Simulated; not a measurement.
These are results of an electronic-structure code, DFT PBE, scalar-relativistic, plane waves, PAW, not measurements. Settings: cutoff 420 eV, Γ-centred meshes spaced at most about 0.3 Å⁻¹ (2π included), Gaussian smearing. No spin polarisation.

Each guess is relaxed in cell and atoms at zero pressure, on a coarse mesh first where it starts far from rest and then on a converged one. The steps can't lower the symmetry of the start, but it can rise. Energies are static (0 K, no zero-point motion).

Two unrelaxed guesses for AlGa5P6:

A.

```
Al Ga P
1.0
     6.52109    0.00000    0.00000
    -3.26055    5.64743    0.00000
     0.00000    0.00000    6.20639
Al Ga P
1 5 6
Direct
  0.00000 0.00000 0.50005
  0.33333 0.66667 0.50005
  0.66667 0.33333 0.50005
  0.00000 0.66667 0.00005
  0.66667 0.00000 0.00005
  0.33333 0.33333 0.00005
  0.33333 0.66667 0.87395
  0.00000 0.00000 0.87395
  0.66667 0.33333 0.87395
  0.00000 0.66667 0.37395
  0.66667 0.00000 0.37395
  0.33333 0.33333 0.37395
```

B.

```
Al Ga P
1.0
     3.77681    0.00000    0.00000
     0.00000    3.77681    0.00000
     0.00000    0.00000   16.02364
Al Ga P
1 5 6
Direct
  0.50000 0.50000 0.50000
  0.00000 0.00000 0.00000
  0.50000 0.50000 0.16667
  0.00000 0.00000 0.33333
  0.00000 0.00000 0.66667
  0.50000 0.50000 0.83333
  0.50000 0.00000 0.25000
  0.00000 0.50000 0.41667
  0.50000 0.00000 0.58333
  0.00000 0.50000 0.75000
  0.50000 0.00000 0.91667
  0.00000 0.50000 0.08333
```

**Question.** Where do they end, and which end is lower?

**Answer.** B ends lower, by 9 meV/atom. A: P31m at 19.0 Å³/atom → P31m at 20.9 Å³/atom; B: P-4m2 at 19.0 Å³/atom → P-4m2 at 20.9 Å³/atom. Counting P atoms around Al and Ga (those within 1.25 times the shortest such distance or 1.15 times the sum of covalent radii, 1.27 where that leaves under three), the end of A and the end of B both have Al 4, Ga 4. End of A. Conventional cell: a = 6.726 Å, c = 6.394 Å. Al is surrounded by 4 P at 2.38–2.39 Å; Ga on a site of symmetry 3 is surrounded by 4 P at 2.38–2.39 Å; P on a site of symmetry 3 is surrounded by 4 Ga at 2.38–2.39 Å; 3 more sites not described. End of B. Conventional cell: a = 3.895 Å, c = 16.511 Å. Al has 4 P at 2.38 Å; Ga on a site of symmetry -4m2 has 4 P at 2.38 Å; around P on its first site lie 4 Ga at 2.38 Å; 4 more sites not described.

Shaken at random and relaxed again, the end of A came back. Shaken at random and relaxed again, the end of B came back.
